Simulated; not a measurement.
# Ge3Te2O polymorphs, one row open

Method: DFT PBE, scalar-relativistic, plane waves, PAW. All cells share a 420 eV cutoff and Γ-centred k meshes spaced at most about 0.3 Å⁻¹ (about 0.25 or finer for metals, 2π included). No spin polarisation.

Temperature and zero-point effects are left out. Rows are sorted by volume; energies count from the lowest form computed. Coordination counts Ge or Te atoms around O (for each partner element, those within 1.25 times its shortest distance or 1.15 times the sum of covalent radii, where it is the nearest in units of that sum or under 1.3; the shortest distance is added where it exceeds 1.18 times the sum of covalent radii). The table shows 5 of 9 forms computed.

```tsv
row	form	source	atoms	coordination	V (Å³/atom)	gap on mesh (eV)	ΔE (meV/atom)
1	R-3m	invented	6	O 6 from 2.6 Å	21.4	0	?
2	P-4m2	invented	6	O 4 from 2.3 Å	21.6	0	350
3	P6/mmm	invented	6	O 6 from 3.0 Å	22.8	0	816
4	Cmmm	invented	6	O 2	26.5	0	99
5	P4/nmm	invented	12	O 4 from 2.2 Å	26.6	0.49	0
```

The cell of row 1:

```yaml
crystal:
  lattice:
    - [3.16361, 1.82651, 3.69689]
    - [-3.16361, 1.82651, 3.69689]
    - [0.00000, -3.65303, 3.69689]
  atoms:
    - { symbol: Ge, position: [0.50000, 0.00000, 0.00000] }
    - { symbol: Ge, position: [0.00000, 0.50000, 0.00000] }
    - { symbol: Ge, position: [0.00000, 0.00000, 0.50000] }
    - { symbol: Te, position: [0.63323, 0.63323, 0.63323] }
    - { symbol: Te, position: [0.36677, 0.36677, 0.36677] }
    - { symbol: O, position: [0.00000, 0.00000, 0.00000] }
```

Q: Estimate the missing energy, and say where the row ranks.

A: 0.48 eV/atom, which puts it above row 2 and below row 3. Counting Ge or Te atoms around O, row 1 has O 6 from 2.6 Å and the lowest form (row 5) has O 4 from 2.2 Å. Row 1 holds Te–Te pairs (shortest 2.96 Å); in the lowest form (row 5) the shortest Te–Te distance is 4.14 Å.

An observed structure of this formula, if there is one, may be missing.

Weakly bound directions are ill-defined at this level, which has no dispersion term (P4/nmm, P-4m2, P6/mmm), and this can change margins and order among such cells. Spin–orbit coupling, which can matter for Te, is left out. Kohn–Sham gaps at this level usually fall short of measured ones. The missing spin–orbit coupling can work the other way here. The zero gap of Cmmm, P-4m2 may come from the functional, which often closes small gaps. Cells relaxed within their symmetry can be saddle points. Some candidate types were left out of the draw beforehand, so a known form may be missing.
